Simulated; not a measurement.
Level of theory: DFT PBE, scalar-relativistic, plane waves, PAW. Settings: cutoff 420 eV, Γ-centred meshes spaced at most about 0.3 Å⁻¹, and about 0.25 Å⁻¹ or finer for metals (2π included), Gaussian smearing. No spin polarisation.

These are static total energies at zero pressure.

Question: Order these relaxed structures of Y₃F₂ by energy, lowest first, with the energy over the lowest of them.
1.

```cif
data_structure
_symmetry_space_group_name_H-M 'P6_3/mmc'
_symmetry_Int_Tables_number 194
_cell_length_a 3.8751
_cell_length_b 3.8751
_cell_length_c 17.9219
_cell_angle_alpha 90.000
_cell_angle_beta 90.000
_cell_angle_gamma 120.000
_cell_volume 233.07
loop_
_atom_site_label
_atom_site_type_symbol
_atom_site_symmetry_multiplicity
_atom_site_Wyckoff_symbol
_atom_site_fract_x
_atom_site_fract_y
_atom_site_fract_z
_atom_site_occupancy
Y1 Y 4 f 0.33333 0.66667 0.91114 1
Y2 Y 2 c 0.66667 0.33333 0.75000 1
F1 F 4 f 0.66667 0.33333 0.60992 1
```

2.

```cif
data_structure
_symmetry_space_group_name_H-M 'R-3m:H'
_symmetry_Int_Tables_number 166
_cell_length_a 3.6828
_cell_length_b 3.6828
_cell_length_c 26.2736
_cell_angle_alpha 90.000
_cell_angle_beta 90.000
_cell_angle_gamma 120.000
_cell_volume 308.60
loop_
_atom_site_label
_atom_site_type_symbol
_atom_site_symmetry_multiplicity
_atom_site_Wyckoff_symbol
_atom_site_fract_x
_atom_site_fract_y
_atom_site_fract_z
_atom_site_occupancy
Y1 Y 3 a 0.00000 0.00000 0.00000 1
Y2 Y 6 c 0.33333 0.66667 0.88573 1
F1 F 6 c 0.66667 0.33333 0.73054 1
```

3.

```cif
data_structure
_symmetry_space_group_name_H-M 'R-3m:H'
_symmetry_Int_Tables_number 166
_cell_length_a 3.6863
_cell_length_b 3.6863
_cell_length_c 28.5757
_cell_angle_alpha 90.000
_cell_angle_beta 90.000
_cell_angle_gamma 120.000
_cell_volume 336.29
loop_
_atom_site_label
_atom_site_type_symbol
_atom_site_symmetry_multiplicity
_atom_site_Wyckoff_symbol
_atom_site_fract_x
_atom_site_fract_y
_atom_site_fract_z
_atom_site_occupancy
Y1 Y 6 c 0.00000 0.00000 0.76853 1
Y2 Y 3 a 0.00000 0.00000 0.00000 1
F1 F 6 c 0.00000 0.00000 0.85820 1
```

Answer: 3 (0 meV/atom), 1 (17 meV/atom), 2 (215 meV/atom). Forms: cell 3 R-3m; cell 1 P6_3/mmc; cell 2 anti-tetradymite type, R-3m. Counting F atoms around Y (those within 1.25 times the shortest such distance or 1.15 times the sum of covalent radii, 1.27 where that leaves under three; the shortest distance is added where it exceeds 1.18 times the sum of covalent radii; a slash parts the counts of unlike sites): cell 3 has Y 2 from 4.1 Å/4; cell 1 has Y 2/3; cell 2 has Y 3/6. All come from invented guesses. The lowest form computed isn't among them: it has space group I4/mmm (No. 139), 22.7 Å³/atom and lies 102 meV/atom below the best shown.

For metals, differences of a few meV/atom aren't resolved. In R-3m at 22.4 Å³/atom, R-3m at 20.6 Å³/atom an odd number of electrons in the primitive cell allows no gap without spin; a larger cell or a magnetic state could open one. A magnetic state wasn't ruled out in cells without spin, among them R-3m at 22.4 Å³/atom, R-3m at 20.6 Å³/atom. Cells relaxed within their symmetry can be saddle points. Some candidate types were left out of the draw beforehand, so a known form may be missing.
